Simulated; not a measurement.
All numbers below come from DFT PBE, scalar-relativistic, plane waves, PAW. All cells share a 420 eV cutoff and Γ-centred k meshes spaced about 0.3 Å⁻¹ or finer (0.25 for metals, 2π included). No spin polarisation.

All energies are static (0 K, no zero-point motion).

Compare these two cells of Y2F, each relaxed at this level.

1.

Space group Pnnm (No. 58). a = 5.670 Å, b = 6.469 Å, c = 3.650 Å, α = 90.00°, β = 90.00°, γ = 90.00°
```
atom  site  symmetry       x       y       z
   Y    4g       ..m  0.7602  0.1575  0.5000
   F    2d     ..2/m  0.0000  0.5000  0.5000
```

2.

Space group P-3m1 (No. 164). a = 3.713 Å, b = 3.713 Å, c = 5.619 Å, α = 90.00°, β = 90.00°, γ = 120.00°
| atom | site | symmetry | x | y | z |
| --- | --- | --- | --- | --- | --- |
| Y | 2d | 3m. | 0.3333 | 0.6667 | 0.2574 |
| F | 1a | -3m. | 0.0000 | 0.0000 | 0.0000 |

Question: Which form is favoured at zero pressure, and by what margin per atom?

Answer: Cell 1 is lower, by 13 meV/atom. Cell 1 has the anti-CaCl2 type, space group Pnnm (No. 58), 22.3 Å³/atom and no gap on its mesh; cell 2 has the anti-cadmium iodide type, space group P-3m1 (No. 164), 22.4 Å³/atom and no gap. In cell 1, Y is surrounded by 3 F at 2.56–2.60 Å and 12 Y at 3.40–3.72 Å; around F lie 6 Y at 2.56–2.60 Å. In cell 2, Y has 3 F at 2.59 Å and 12 Y at 3.47–3.71 Å; around F lie 6 Y at 2.59 Å. Both come from trial cells of a structure search, whose lowest cell (cuprite type, Pn-3m, 24.9 Å³/atom) lies 139 meV/atom below the lower of the two.

For metals, differences of a few meV/atom aren't resolved. In P-3m1 an odd number of electrons in the primitive cell allows no gap without spin; a larger cell or a magnetic state could open one. Trial moments fell under 0.15 μB along the way in Pnnm and P-3m1; another start might hold them. Cells relaxed within their symmetry can be saddle points. Some candidate types were left out of the draw beforehand, so a known form may be missing.

Wall-clock times with 3 to 6 atoms in the input, where recorded: PBE single point (4 runs), 3.4 to 21 s each; PBE cell relaxation (3 runs), 6.3 to 60 s each. They ran on one thread of Intel Xeon 6975P-C (Granite Rapids). Launch command: `dft run input.yaml --threads 1 --pin off --max-ram 2560MiB --backend cpu --events-out ev --progress --plain --runs-dir out`. Each time covers all that its run computed. The hosts were shared with other jobs. The program was a development build.
